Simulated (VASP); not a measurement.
System: ZnO (zinc blende type), 2 atoms in the cell.

```yaml
crystal:
  lattice:
    - [0.00000, 2.31000, 2.31000]
    - [2.31000, 0.00000, 2.31000]
    - [2.31000, 2.31000, 0.00000]
  atoms:
    - { symbol: Zn, position: [0.00000, 0.00000, 0.00000] }
    - { symbol: O, position: [0.25000, 0.25000, 0.25000] }
```
Lattice in Å, positions in fractions of it.

These are results of VASP 6.6.1, HSE06, plane waves, standard recommended PAW potentials, not measurements.

Settings: cutoff 520 eV; orbitals from an earlier step on the same cell; potentials Zn O; PREC = Accurate; HFSCREEN = 0.208; HFRCUT = 0; PRECFOCK = Normal; Fermi–Dirac smearing of 0.02 eV; no spin polarisation.

(1) How do gap, pressure and energy move with the Γ-centred k-mesh?

Answers

(1) 
```csv
mesh,gap on the mesh (eV),pressure (GPa),E − E(densest) (meV/atom)
2³,2.403,-1.56,268.8
4³,2.289,-3.29,6.4
6³,2.267,-3.33,0.0
```

This cubic structure is a model: it isn't the usual form of the substance at ambient conditions, and such phases are metastable or hypothetical. Potentials made with PBE were used with another functional.

Cost: 3 timed runs behind this (inputs of 2 atoms) took 8.9 s to 9.7 min of wall time each, on one MPI rank (processor not recorded). Launch command: `vasp_std`. The hosts were shared, so the times are rough.
